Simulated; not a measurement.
# LaC2 (CaC2 type): other levels of theory at one geometry

One table from this session's results is given with a row withheld; the runs are named, their logs left out.

Method: DFT at several levels, plane waves, PAW.

2 further runs of the same task are left out: 2 that didn't finish. Runs told in other sessions of the task aren't counted.

**The starting structure**

The structure is tetragonal, space group I4/mmm (No. 139). The conventional cell has a = 3.953 Å, b = 3.953 Å, c = 6.571 Å, α = 90.00°, β = 90.00°, γ = 90.00°. La (site symmetry 4/mmm) is surrounded by 10 C at 2.64 to 2.87 Å. Around C (site symmetry 4mm) lie 1 C at 1.30 Å.

Coordinates:

```cif
data_structure
_symmetry_space_group_name_H-M 'P 1'
_symmetry_Int_Tables_number 1
_cell_length_a 4.3137
_cell_length_b 4.3137
_cell_length_c 4.3137
_cell_angle_alpha 125.461
_cell_angle_beta 125.461
_cell_angle_gamma 80.776
_cell_volume 51.34
loop_
_atom_site_label
_atom_site_type_symbol
_atom_site_fract_x
_atom_site_fract_y
_atom_site_fract_z
_atom_site_occupancy
La1 La 0.00000 0.00000 0.00000 1
C1 C 0.40145 0.40145 0.00000 1
C2 C 0.59855 0.59855 0.00000 1
```

An earlier run at PBE left this cell at 17.112 Å³/atom and 0.00 GPa (12×12×12 mesh), a metal on this mesh.

Levels to run: PBE+SOC; r²SCAN; PBEsol; LDA. Hardware: 2 threads of Arm Neoverse V2, shared host.

Set-up of the first run:

input.yaml

```yaml
crystal:
  lattice:
    - [-1.9764138768, 1.9764138768, 3.2856168081]
    - [1.9764138768, -1.9764138768, 3.2856168081]
    - [1.9764138768, 1.9764138768, -3.2856168081]
  atoms:
    - { symbol: La, position: [0.0, 0.0, 0.0] }
    - { symbol: C, position: [0.4014501442, 0.4014501442, 0.0] }
    - { symbol: C, position: [0.5985498558, 0.5985498558, 0.0] }
basis:
  ecutwfc: 420
  ecutrho_ratio: 4
kpoints:
  mp_grid: { grid: [12, 12, 12] }
hamiltonian:
  xc: pbe
scf:
  occupations: { method: gaussian, width: 0.05 }
output:
  forces: true
  stress: true
  eigenvalues: true
  populations: true
  hubbard: { sites: [{ species: La, l: f }] }
  dos: { projected: true, de: 0.02 }
  write_density: true
  write_potential: true
  elf: true
  volumetric_format: npy
magnetization:
  noncollinear: true
  spin_orbit: true
```

Started as:

```sh
> dft run input.yaml --threads 2 --pin off --max-ram 2662MiB --backend cpu --events-out ev --progress --plain --runs-dir out
```

Among the steps run: PBE+SOC; r²SCAN; PBEsol; LDA.

One of the session's tables, all rows but one given; the rest of the session is left out.

| level | pressure (GPa) |
| --- | --- |
| PBE | 0.0 |
| LDA | ? |
| PBEsol | -3.3 |
| PBE+SOC | 0.0 |
| r²SCAN | -0.4 |

Q: Estimate the row for LDA from the others.

The run gave: pressure (GPa): -6.0. In the column «pressure (GPa)» it is the lowest.

The pressure runs from -6.0 GPa (LDA) to 0.0 GPa (PBE); a negative pressure means that level wants a smaller cell, a positive one a larger cell. Total energies of different levels have different zeros and can't be compared.
